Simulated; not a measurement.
S started on a Pb site in rocksalt PbS, 64 atoms, charge −2

All numbers come from an electronic-structure code (PAW, plane waves, no spin–orbit coupling) at the single k point (¼, ¼, ¼) without its symmetry partners. The atoms were relaxed with PBEsol in a fixed cell; other functionals are single points on those atoms unless said otherwise. The valence top and gap of the host come from its small cell on a dense mesh, with the band extrema sought between the mesh points, lined up by the mean potential, PBEsol gap 0.19 eV, HSE06 gap 0.71 eV. The charge correction uses an assumed dielectric constant of 170.

Relaxed structure:

```cif
data_structure
_symmetry_space_group_name_H-M 'P 1'
_symmetry_Int_Tables_number 1
_cell_length_a 11.8000
_cell_length_b 11.8000
_cell_length_c 11.8000
_cell_angle_alpha 90.000
_cell_angle_beta 90.000
_cell_angle_gamma 90.000
_cell_volume 1643.03
loop_
_atom_site_label
_atom_site_type_symbol
_atom_site_fract_x
_atom_site_fract_y
_atom_site_fract_z
_atom_site_occupancy
S1 S 0.24654 0.00038 0.99942 1
S2 S 0.24647 0.00224 0.49945 1
S3 S 0.24575 0.50039 0.99775 1
S4 S 0.25791 0.50237 0.49726 1
S5 S 0.74720 0.99804 0.00018 1
S6 S 0.74780 0.98999 0.49993 1
S7 S 0.74688 0.49808 0.00913 1
S8 S 0.78376 0.46989 0.52321 1
S9 S 0.99682 0.24888 0.00249 1
S10 S 0.99725 0.24425 0.50255 1
S11 S 0.99664 0.74945 0.99924 1
S12 S 0.00208 0.74596 0.49890 1
S13 S 0.49673 0.24925 0.00042 1
S14 S 0.49656 0.25467 0.50024 1
S15 S 0.49625 0.75136 0.99581 1
S16 S 0.49355 0.76624 0.49517 1
S17 S 0.99705 0.00063 0.24998 1
S18 S 0.99665 0.99702 0.75063 1
S19 S 0.99982 0.50119 0.25443 1
S20 S 0.99654 0.49717 0.75579 1
S21 S 0.49678 0.00248 0.24788 1
S22 S 0.49650 0.99808 0.74984 1
S23 S 0.49241 0.50254 0.23369 1
S24 S 0.49634 0.49843 0.74624 1
S25 S 0.62575 0.53551 0.47599 1
S26 S 0.24611 0.25152 0.25011 1
S27 S 0.24715 0.24923 0.75072 1
S28 S 0.24748 0.75246 0.24768 1
S29 S 0.24633 0.74977 0.74880 1
S30 S 0.74594 0.25003 0.25434 1
S31 S 0.74759 0.24336 0.75559 1
S32 S 0.74782 0.75162 0.24706 1
S33 S 0.74624 0.74435 0.74890 1
Pb1 Pb 0.99736 0.99997 0.00073 1
Pb2 Pb 0.99845 0.99893 0.50051 1
Pb3 Pb 0.99803 0.49986 0.00281 1
Pb4 Pb 0.02346 0.50281 0.49957 1
Pb5 Pb 0.49718 0.00056 0.99880 1
Pb6 Pb 0.49725 0.00533 0.49938 1
Pb7 Pb 0.49661 0.49999 0.99482 1
Pb8 Pb 0.24914 0.25204 0.00083 1
Pb9 Pb 0.25678 0.25632 0.50082 1
Pb10 Pb 0.24892 0.74988 0.99848 1
Pb11 Pb 0.25292 0.75021 0.49868 1
Pb12 Pb 0.74550 0.24962 0.00391 1
Pb13 Pb 0.74337 0.23758 0.50257 1
Pb14 Pb 0.74538 0.74728 0.99986 1
Pb15 Pb 0.73708 0.74207 0.49829 1
Pb16 Pb 0.24902 0.00279 0.25115 1
Pb17 Pb 0.24951 0.00024 0.74882 1
Pb18 Pb 0.25266 0.50258 0.25132 1
Pb19 Pb 0.25688 0.50012 0.74656 1
Pb20 Pb 0.74561 0.99981 0.25155 1
Pb21 Pb 0.74568 0.99552 0.75002 1
Pb22 Pb 0.73332 0.50287 0.26152 1
Pb23 Pb 0.74599 0.49620 0.75855 1
Pb24 Pb 0.99651 0.25375 0.25511 1
Pb25 Pb 0.99739 0.25013 0.75016 1
Pb26 Pb 0.99725 0.74874 0.25169 1
Pb27 Pb 0.99664 0.74598 0.74757 1
Pb28 Pb 0.49710 0.25943 0.25612 1
Pb29 Pb 0.49840 0.25625 0.74419 1
Pb30 Pb 0.49664 0.74839 0.25151 1
Pb31 Pb 0.49734 0.74286 0.74018 1
```

Chemical potentials μ are those of reference phases of the elements at zero temperature by the same functional (the usual solids, diamond for C, grey Sn, and the molecules H2, N2, O2, F2, Cl2, Br2 and S8).

| functional | E(defect) − E(host) − Σ nμ + q·E_VBM (eV) | monopole (eV) | alignment (eV) | formation energy at E_F = VBM (eV) | moment (μB) | wall time, shared host |
| --- | --- | --- | --- | --- | --- | --- |
| PBEsol | 2.07 | 0.04 | 0.19 | 2.30 | 0 (no spin) | 11 s on NVIDIA GB200 (relaxation) |
| HSE06 | 2.67 | 0.04 | 0.20 | 2.91 | 0 (no spin) | 31 s on NVIDIA GB200 |

How does the monopole term follow by hand for this cubic cell?

q²·α·e²/(4πε₀)/(2εL) with the Madelung constant α = 2.837 and e²/4πε₀ = 14.40 eV·Å: 4 × 2.837 × 14.40 / (2 × 170 × 11.800) = 0.04 eV.

All elements are taken at their own reference at once; growth conditions shift these energies, within the limits that competing phases set.

One k point and a cell of this size can leave errors of several tenths of an eV in such numbers.
